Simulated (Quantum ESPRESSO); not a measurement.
# TePt (P-6m2) in Quantum ESPRESSO: reference runs, part 2 of 2

Quantum ESPRESSO 7.5. Earlier steps stand in the parts before.

### 4 Single point, PBE, 24.57 Å³/atom

The input, pw.in:

```
&CONTROL
  calculation = 'scf'
  prefix = 'pwscf'
  outdir = './tmp'
  pseudo_dir = './pseudo'
  tprnfor = .true.
  tstress = .true.
  disk_io = 'nowf'
/
&SYSTEM
  ibrav = 0
  nat = 2
  ntyp = 2
  ecutwfc = 55
  ecutrho = 440
  nbnd = 18
  occupations = 'smearing'
  smearing = 'fd'
  degauss = 0.00367493
/
&ELECTRONS
  conv_thr = 4d-10
  electron_maxstep = 120
  mixing_beta = 0.5
/
ATOMIC_SPECIES
Pt   195.0840 pt_pbe_v1.4.uspp.F.UPF
Te   127.6000 Te_pbe_v1.uspp.F.UPF
CELL_PARAMETERS angstrom
   3.8741414444    0.0000000000    0.0000000000
  -1.9370707271    3.3551049136    0.0000000000
   0.0000000000    0.0000000000    3.7809701100
ATOMIC_POSITIONS crystal
Pt     0.0000000000    0.0000000000    0.0000000000
Te     0.6666666667    0.3333333333    0.5000000000
K_POINTS automatic
8 8 7 0 0 0
```

Potentials or basis: SSSP 1.3 efficiency PBE.

Launch:

```console
$ OMP_NUM_THREADS=1 pw.x -in pw.in > pw.out
```

pw.out:

```text
This program is part of the open-source Quantum ESPRESSO suite
     for quantum simulation of materials; please cite
[... 9 lines left out ...]
     --------------------
     sticks:   dense  smooth     PW     G-vecs:    dense   smooth      PW
     Sum        1639     817    241                51737    18201    2935

     Using Slab Decomposition

     bravais-lattice index     =            0
     lattice parameter (alat)  =       7.3211  a.u.
     unit-cell volume          =     331.6511 (a.u.)^3
     number of atoms/cell      =            2
     number of atomic types    =            2
     number of electrons       =        22.00
     number of Kohn-Sham states=           18
     kinetic-energy cutoff     =      55.0000  Ry
     charge density cutoff     =     440.0000  Ry
     scf convergence threshold =      4.0E-10
     mixing beta               =       0.5000
     number of iterations used =            8  plain     mixing
     Exchange-correlation= SLA  PW   PBE  PBE
                           (   1   4   3   4   0   0   0)

     celldm(1)=   7.321066  celldm(2)=   0.000000  celldm(3)=   0.000000
     celldm(4)=   0.000000  celldm(5)=   0.000000  celldm(6)=   0.000000

     crystal axes: (cart. coord. in units of alat)
               a(1) = (   1.000000   0.000000   0.000000 )
               a(2) = (  -0.500000   0.866025   0.000000 )
               a(3) = (   0.000000   0.000000   0.975950 )

     reciprocal axes: (cart. coord. in units 2 pi/alat)
               b(1) = (  1.000000  0.577350 -0.000000 )
               b(2) = (  0.000000  1.154701  0.000000 )
               b(3) = (  0.000000 -0.000000  1.024642 )

     PseudoPot. # 1 for Pt read from file:
     pt_pbe_v1.4.uspp.F.UPF
     Pseudo is Ultrasoft + core correction, Zval = 16.0
     Generated by new atomic code, or converted to UPF format
     Using radial grid of  985 points,  6 beta functions with:
                l(1) =   0
                l(2) =   0
                l(3) =   1
                l(4) =   1
                l(5) =   2
                l(6) =   2
     Q(r) pseudized with  8 coefficients,  rinner =    1.300   1.300   1.300
                                                       1.300   1.300

     PseudoPot. # 2 for Te read from file:
     Te_pbe_v1.uspp.F.UPF
     Pseudo is Ultrasoft + core correction, Zval =  6.0
     Generated by new atomic code, or converted to UPF format
     Using radial grid of  891 points,  5 beta functions with:
                l(1) =   0
                l(2) =   0
                l(3) =   1
                l(4) =   1
                l(5) =   2
     Q(r) pseudized with  6 coefficients,  rinner =    1.800   1.800   1.800
                                                       1.800   1.800

     atomic species   valence    mass     pseudopotential
     Pt               16.00   195.08400     Pt( 1.00)
     Te                6.00   127.60000     Te( 1.00)

     12 Sym. Ops. (no inversion) found

   Cartesian axes

     site n.     atom                  positions (alat units)
         1        Pt     tau(   1) = (   0.0000000   0.0000000   0.0000000  )
         2        Te     tau(   2) = (   0.5000000   0.2886751   0.4879752  )

     number of k points=    40  Fermi-Dirac smearing, width (Ry)=  0.0037
                       cart. coord. in units 2pi/alat
        k(    1) = (   0.0000000   0.0000000   0.0000000), wk =   0.0044643
        k(    2) = (   0.0000000   0.0000000   0.1463775), wk =   0.0089286
        k(    3) = (   0.0000000   0.0000000   0.2927549), wk =   0.0089286
        k(    4) = (   0.0000000   0.0000000   0.4391324), wk =   0.0089286
        k(    5) = (   0.0000000   0.1443376   0.0000000), wk =   0.0267857
        k(    6) = (   0.0000000   0.1443376   0.1463775), wk =   0.0535714
[... 32 lines left out ...]
        k(   39) = (   0.2500000   0.5773503   0.2927549), wk =   0.0535714
        k(   40) = (   0.2500000   0.5773503   0.4391324), wk =   0.0535714

     Dense  grid:    51737 G-vectors     FFT dimensions: (  50,  50,  48)

     Smooth grid:    18201 G-vectors     FFT dimensions: (  36,  36,  36)

     Initial potential from superposition of free atoms

     starting charge      21.4998, renormalised to      22.0000

     negative rho (up, down):  1.870E-01 0.000E+00
     Starting wfcs are   16 randomized atomic wfcs +    2 random wfcs

     Self-consistent Calculation

     iteration #  1     ecut=    55.00 Ry     beta= 0.50
     Davidson diagonalization with overlap
     ethr =  1.00E-02,  avg # of iterations =  4.5

     negative rho (up, down):  1.721E-01 0.000E+00

     total energy              =    -236.45603060 Ry
     estimated scf accuracy    <       1.53886313 Ry

     iteration #  2     ecut=    55.00 Ry     beta= 0.50
     Davidson diagonalization with overlap
     ethr =  6.99E-03,  avg # of iterations =  2.0

     negative rho (up, down):  1.753E-01 0.000E+00

     total energy              =    -236.96077540 Ry
     estimated scf accuracy    <       1.60245819 Ry
[... 55 lines left out ...]
     iteration #  9     ecut=    55.00 Ry     beta= 0.50
     Davidson diagonalization with overlap
     ethr =  9.24E-11,  avg # of iterations =  4.9

     negative rho (up, down):  1.740E-01 0.000E+00

     total energy              =    -237.16908351 Ry
     estimated scf accuracy    <       0.00000002 Ry

     iteration # 10     ecut=    55.00 Ry     beta= 0.50
     Davidson diagonalization with overlap
     ethr =  9.24E-11,  avg # of iterations =  2.0

     negative rho (up, down):  1.740E-01 0.000E+00

     End of self-consistent calculation

          k = 0.0000 0.0000 0.0000 (  2267 PWs)   bands (ev):

   -41.1033 -41.0024 -41.0024  -2.0177   7.6329   7.6329   7.6610   8.8078
     8.8078   9.4784  11.7697  12.0671  12.0671  17.1563  17.5927  17.5927
    21.8805  23.6393

          k = 0.0000 0.0000 0.1464 (  2285 PWs)   bands (ev):

   -41.1043 -41.0024 -41.0024  -1.8528   7.0894   7.6961   7.6961   8.6612
     8.6612   8.7968  12.1562  12.1562  13.0906  17.7309  17.7641  17.7641
    21.4856  22.7358

          k = 0.0000 0.0000 0.2928 (  2273 PWs)   bands (ev):

   -41.1067 -41.0022 -41.0022  -1.4206   5.4948   7.7969   7.7969   8.4502
     8.4502   8.9007  12.2004  12.2004  14.6165  18.4419  18.4419  18.5992
    20.6641  22.5548
[... 67 lines left out ...]
          k = 0.0000 0.4330 0.2928 (  2295 PWs)   bands (ev):

   -41.1061 -41.0067 -41.0034  -0.5718   5.5476   6.6443   7.3696   8.4684
     9.0619   9.3971  10.2312  11.6906  13.3334  16.0258  18.6403  19.2225
    22.1690  23.0182

          k = 0.0000 0.4330 0.4391 (  2273 PWs)   bands (ev):

   -41.1079 -41.0065 -41.0032  -0.3227   5.5312   6.4838   7.0783   8.5820
     9.1249   9.3611  10.2354  12.0170  12.6460  16.0136  17.1908  19.0422
    22.9465  24.3093

          k = 0.0000-0.5774 0.0000 (  2294 PWs)   bands (ev):

   -41.1027 -41.0078 -41.0039  -0.6947   4.6679   7.2866   7.9012   8.6301
     8.6619   9.5187   9.8318  12.6583  13.5714  16.5755  18.3441  19.3777
    22.2991  24.4945

          k = 0.0000-0.5774 0.1464 (  2290 PWs)   bands (ev):

   -41.1037 -41.0077 -41.0038  -0.6035   4.8375   7.0576   7.8891   8.1862
     9.1097   9.4967  10.3738  11.2449  14.4606  15.5802  18.3299  20.7025
    21.4029  23.1826

          k = 0.0000-0.5774 0.2928 (  2278 PWs)   bands (ev):

   -41.1059 -41.0074 -41.0036  -0.3818   5.2558   6.6775   7.2926   8.6572
     9.2269   9.3628  10.2210  11.5521  12.6976  15.7512  18.5007  19.0801
    22.9852  23.7532

          k = 0.0000-0.5774 0.4391 (  2278 PWs)   bands (ev):

   -41.1078 -41.0073 -41.0034  -0.1834   5.6694   6.2747   6.9786   9.1028
     9.2687   9.3804  10.0670  10.9041  12.6927  15.6787  16.8433  19.0125
    24.6145  25.4924

          k = 0.1250 0.2165 0.0000 (  2283 PWs)   bands (ev):

   -41.1030 -41.0045 -41.0031  -1.5867   6.5436   7.8474   7.8677   7.9750
     8.7333   9.8815  10.9647  10.9820  13.8118  16.9039  18.1721  19.6028
    20.5312  24.1500

          k = 0.1250 0.2165 0.1464 (  2286 PWs)   bands (ev):

   -41.1041 -41.0044 -41.0030  -1.4413   6.6494   7.1191   7.7939   8.2134
     8.6482   9.7701  10.5902  11.2894  14.7662  16.9402  18.3579  18.9575
    20.6777  22.5020

          k = 0.1250 0.2165 0.2928 (  2295 PWs)   bands (ev):
[... 95 lines left out ...]
          k = 0.2500 0.5774 0.2928 (  2272 PWs)   bands (ev):

   -41.1059 -41.0066 -41.0051  -0.2574   5.7551   6.4189   6.5580   8.6539
     9.3388   9.5137  10.3118  11.1998  12.6414  15.7169  18.6488  20.9787
    21.0557  23.4007

          k = 0.2500 0.5774 0.4391 (  2276 PWs)   bands (ev):

   -41.1077 -41.0064 -41.0050  -0.0840   5.8447   6.0594   7.0922   8.7370
     9.3670   9.6750  10.3950  10.8416  11.7979  13.9740  18.6705  21.1772
    23.0293  24.2901

     the Fermi energy is    11.0449 ev

!    total energy              =    -237.16908352 Ry
     estimated scf accuracy    <          2.3E-10 Ry
     smearing contrib. (-TS)   =      -0.00084326 Ry
     internal energy E=F+TS    =    -237.16824026 Ry

     The total energy is F=E-TS. E is the sum of the following terms:
     one-electron contribution =     -75.21297526 Ry
     hartree contribution      =      49.57815783 Ry
     xc contribution           =     -71.23353975 Ry
     ewald contribution        =    -140.29988308 Ry

     convergence has been achieved in  10 iterations

     negative rho (up, down):  1.740E-01 0.000E+00

     Forces acting on atoms (cartesian axes, Ry/au):

     atom    1 type  1   force =    -0.00000000    0.00000000    0.00000000
     atom    2 type  2   force =     0.00000000   -0.00000000    0.00000000

     Total force =     0.000000     Total SCF correction =     0.000000

     Computing stress (Cartesian axis) and pressure

     negative rho (up, down):  1.740E-01 0.000E+00
          total   stress  (Ry/bohr**3)                   (kbar)     P=      -78.43
  -0.00043950  -0.00000000  -0.00000000          -64.65       -0.00       -0.00
  -0.00000000  -0.00043950  -0.00000000           -0.00      -64.65       -0.00
  -0.00000000  -0.00000000  -0.00072037           -0.00       -0.00     -105.97

=------------------------------------------------------------------------------=
   JOB DONE.
=------------------------------------------------------------------------------=
```

What came out:

```
Free energy            : -3226.8498 eV
Pressure               : -7.8 GPa
Band gap on the k mesh : none (metal or under the smearing width)
```

### 5 Single point, PBE, 25.10 Å³/atom

pw.in, as its differences from that of step 4:

```diff
@@ -29,5 +29,5 @@
 CELL_PARAMETERS angstrom
-   3.8741414444    0.0000000000    0.0000000000
-  -1.9370707271    3.3551049136    0.0000000000
-   0.0000000000    0.0000000000    3.7809701100
+   3.9014250295    0.0000000000    0.0000000000
+  -1.9507125197    3.3787331915    0.0000000000
+   0.0000000000    0.0000000000    3.8075975373
 ATOMIC_POSITIONS crystal
```

Launch:

```console
$ OMP_NUM_THREADS=1 pw.x -in pw.in > pw.out
```

It converged, with:

```
Free energy            : -3226.7945 eV
Pressure               : -9.2 GPa
Band gap on the k mesh : none (metal or under the smearing width)
```

### 6 Single point, PBE, 25.62 Å³/atom

pw.in, as its differences from that of step 5:

```diff
@@ -29,5 +29,5 @@
 CELL_PARAMETERS angstrom
-   3.9014250295    0.0000000000    0.0000000000
-  -1.9507125197    3.3787331915    0.0000000000
-   0.0000000000    0.0000000000    3.8075975373
+   3.9283322593    0.0000000000    0.0000000000
+  -1.9641661346    3.4020355361    0.0000000000
+   0.0000000000    0.0000000000    3.8338576605
 ATOMIC_POSITIONS crystal
```

Potentials or basis: SSSP 1.3 efficiency PBE.

Launch:

```console
$ OMP_NUM_THREADS=1 pw.x -in pw.in > pw.out
```

It converged, with:

```yaml
Free_energy: -3226.7311 eV
Pressure: -10.3 GPa
Band_gap_on_the_k_mesh: none (metal or under the smearing width)
```

### 7 Single point, PBE, 26.14 Å³/atom

pw.in, as its differences from that of step 6:

```diff
@@ -29,5 +29,5 @@
 CELL_PARAMETERS angstrom
-   3.9283322593    0.0000000000    0.0000000000
-  -1.9641661346    3.4020355361    0.0000000000
-   0.0000000000    0.0000000000    3.8338576605
+   3.9548758500    0.0000000000    0.0000000000
+  -1.9774379300    3.4250229600    0.0000000000
+   0.0000000000    0.0000000000    3.8597628900
 ATOMIC_POSITIONS crystal
```

Launch:

```console
$ OMP_NUM_THREADS=1 pw.x -in pw.in > pw.out
```

It converged, with:

- Free energy: -3226.6607 eV
- Pressure: -11.3 GPa
- Band gap on the k mesh: none (metal or under the smearing width)

### 8 Single point, PBE, 26.66 Å³/atom

pw.in, as its differences from that of step 7:

```diff
@@ -29,5 +29,5 @@
 CELL_PARAMETERS angstrom
-   3.9548758500    0.0000000000    0.0000000000
-  -1.9774379300    3.4250229600    0.0000000000
-   0.0000000000    0.0000000000    3.8597628900
+   3.9810678441    0.0000000000    0.0000000000
+  -1.9905339271    3.4477058923    0.0000000000
+   0.0000000000    0.0000000000    3.8853249786
 ATOMIC_POSITIONS crystal
```

Launch:

```console
$ OMP_NUM_THREADS=1 pw.x -in pw.in > pw.out
```

It converged, with:

```
Free energy            : -3226.5845 eV
Pressure               : -12.1 GPa
Band gap on the k mesh : none (metal or under the smearing width)
```

### 9 Single point, PBE, 27.19 Å³/atom

pw.in, as its differences from that of step 8:

```diff
@@ -29,5 +29,5 @@
 CELL_PARAMETERS angstrom
-   3.9810678441    0.0000000000    0.0000000000
-  -1.9905339271    3.4477058923    0.0000000000
-   0.0000000000    0.0000000000    3.8853249786
+   4.0069196584    0.0000000000    0.0000000000
+  -2.0034598343    3.4700942202    0.0000000000
+   0.0000000000    0.0000000000    3.9105550685
 ATOMIC_POSITIONS crystal
```

Potentials or basis: SSSP 1.3 efficiency PBE.

Launch:

```console
$ OMP_NUM_THREADS=1 pw.x -in pw.in > pw.out
```

It converged, with:

* Free energy: -3226.5033 eV
* Pressure: -12.8 GPa
* Band gap on the k mesh: none (metal or under the smearing width)

### 10 Single point, PBE, 27.71 Å³/atom

pw.in, as its differences from that of step 9:

```diff
@@ -29,5 +29,5 @@
 CELL_PARAMETERS angstrom
-   4.0069196584    0.0000000000    0.0000000000
-  -2.0034598343    3.4700942202    0.0000000000
-   0.0000000000    0.0000000000    3.9105550685
+   4.0324421277    0.0000000000    0.0000000000
+  -2.0162210690    3.4921973271    0.0000000000
+   0.0000000000    0.0000000000    3.9354637342
 ATOMIC_POSITIONS crystal
```

Launch:

```console
$ OMP_NUM_THREADS=1 pw.x -in pw.in > pw.out
```

The run converged. Its results:

```yaml
Free_energy: -3226.4179 eV
Pressure: -13.4 GPa
Band_gap_on_the_k_mesh: none (metal or under the smearing width)
```

### 11 Equation of state, PBE

Potentials or basis: SSSP 1.3 efficiency PBE.

No new run: the results of the series are fitted here.

What came out:

```
Equilibrium volume                        : 22.54 Å³/atom (rough: see the caveat)
Bulk modulus at fixed shape and positions : 114 GPa (rough)
```

Energy against volume, from the lowest point:
| volume (Å³/atom) | energy (meV/atom) |
| --- | --- |
| 24.573 | 0.00 |
| 25.096 | 27.63 |
| 25.618 | 59.34 |
| 26.141 | 94.52 |
| 26.664 | 132.64 |
| 27.187 | 173.24 |
| 27.710 | 215.92 |

Caveat: the minimum lies near or beyond the end of the volumes run; the cell was scaled at fixed shape and fractional positions, which overstates the stiffness of a crystal with free parameters, most of all of layers and chains. The run has no spin-orbit coupling, so splittings on Pt, Te are missing.

### 12 Summary

```csv
task,cell,gap on the mesh (eV),pressure (GPa)
single point,as given,none,-11.3
single point,"atoms moved at random, drawn with an rms of 0.05 Å",none,-11.0
equation of state,as given,-,-
```

Alike in all rows: level PBE; potentials or basis SSSP 1.3 efficiency PBE; no spin polarisation; k mesh 8 × 8 × 7; cutoff (eV) 748; smearing fermi-dirac 0.05 eV.

Caveats: the minimum lies near or beyond the end of the volumes run (some runs); the cell was scaled at fixed shape and fractional positions, which overstates the stiffness of a crystal with free parameters, most of all of layers and chains (some runs).

Total energies depend on the potentials used, so only differences within one code and one set of settings carry meaning.
